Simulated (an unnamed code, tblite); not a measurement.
# SiSnHCl with GFN1-xTB from a Python script

These are simulated results from tblite 0.8.0, not measurements. The cell was built from a prototype and was relaxed with r2SCAN in plane waves (unnamed code). It may be hypothetical. It is a single sheet, repeated along a and b, with vacuum along c. All runs are without spin polarisation.

In-plane lattice: a = 4.319 Å, b = 4.319 Å, γ = 120.0°; thickness between the outer nuclei 4.56 Å. Si is surrounded by 1 H at 1.50 Å and 3 Sn at 2.60 Å; Sn is surrounded by 1 Cl at 2.33 Å and 3 Si at 2.60 Å; H is surrounded by 1 Si at 1.50 Å; Cl is surrounded by 1 Sn at 2.33 Å.

tblite solves periodic systems at the zone centre alone, so the script builds a cluster of 3×3×1 conventional cells (36 atoms), which folds in a coarse mesh of k points.

run.py reads:

```python
import json
from ase import Atoms
from ase.build import make_supercell
from ase.units import Bohr, GPa, Hartree
from tblite.interface import Calculator

atoms = Atoms(['Si', 'Sn', 'H', 'Cl'],
              cell=[[4.318796, -0.0, -0.0], [-2.159398, 3.740187, -0.0], [-0.0, -0.0, 32.853067]],
              scaled_positions=[[0.333333, 0.666667, 0.314908], [0.666667, 0.333333, 0.292701], [0.333333, 0.666667, 0.360492], [0.666667, 0.333333, 0.221773]],
              pbc=True)
cluster = make_supercell(atoms, [[3, 0, 0], [0, 3, 0], [0, 0, 1]])
calc = Calculator('GFN1-xTB', cluster.numbers, cluster.positions / Bohr, lattice=cluster.cell[:] / Bohr, periodic=cluster.pbc)
calc.set('temperature', 0.02 / Hartree)
calc.set('max-iter', 150)
res = calc.singlepoint()
levels = res.get('orbital-energies') * Hartree
nv = round(res.get('orbital-occupations').sum() / 2)
cells = len(cluster) // len(atoms)
out = {'energy_per_cell': res.get('energy') * Hartree / cells, 'homo': levels[nv - 1], 'lumo': levels[nv],
       'stress': (-res.get('virial') * Hartree / cluster.get_volume() / GPa).tolist(), 'charges': res.get('charges')[:len(atoms)].tolist(), 'electrons': 2 * nv / cells}
json.dump(out, open('results.json', 'w'))
for key, value in out.items():
    print(key, value)
```

Command: `python run.py`.

The log:

```
------------------------------------------------------------
  cycle        total energy    energy error   density error
------------------------------------------------------------
      1     -82.28119418210  -8.2402494E+01   2.6943426E-01
      2     -82.55730213492  -2.7610795E-01   1.4466066E-01
      3     -82.60189775709  -4.4595622E-02   8.9815269E-02
      4     -82.65073436232  -4.8836605E-02   1.3706000E-02
      5     -82.65214069603  -1.4063337E-03   2.4307117E-03
      6     -82.65224307810  -1.0238207E-04   5.5682870E-04
      7     -82.65224902389  -5.9457876E-06   9.2810547E-05
      8     -82.65224909310  -6.9211694E-08   1.0283841E-05
------------------------------------------------------------

energy_per_cell -249.89802842827228
homo -10.107557425970954
lumo -9.7227342361376
stress [[0.3654006837177068, 1.666582449888731e-05, 1.0189094278807251e-05], [1.6665824498900686e-05, 0.3654201168225726, -5.921121444043208e-06], [1.018909427882611e-05, -5.92112144406979e-06, -0.19749213006060115]]
charges [0.2109106770276553, 0.006600388766849874, -0.08146865800038869, -0.13604236449205456]
electrons 16.0
```

The cycle table is in hartree for the whole cluster, and the lines after it are in eV (the energy for one cell). The printed stress is in GPa and positive in compression, and the pressure is its mean diagonal, here averaged over the vacuum too.

GFN1-xTB gives a gap of 0.38 eV. On the same cell, plane-wave PBE (unnamed code, 12×12×1 k points and the special points) gives a gap of 1.04 eV and r2SCAN a gap of 1.31 eV; on shared hosts these took about 29 and 69 core-seconds on the 4-atom cell. Spin-orbit coupling, left out in all these runs, can cut or reorder the gap by tenths of an eV, up to about 1 eV with Pb or Bi. xTB was fitted to molecules, so gaps, charges and pressures of solids can be far off, and the gap also depends on the size of the cluster.

xTB was fitted mostly to molecules, and a small cluster samples few k points, so gaps, pressures and kinks along a curve can be far from a solid's.

No spin-orbit coupling is included; it can move band edges with weight on the heavy atoms by tenths of an eV.
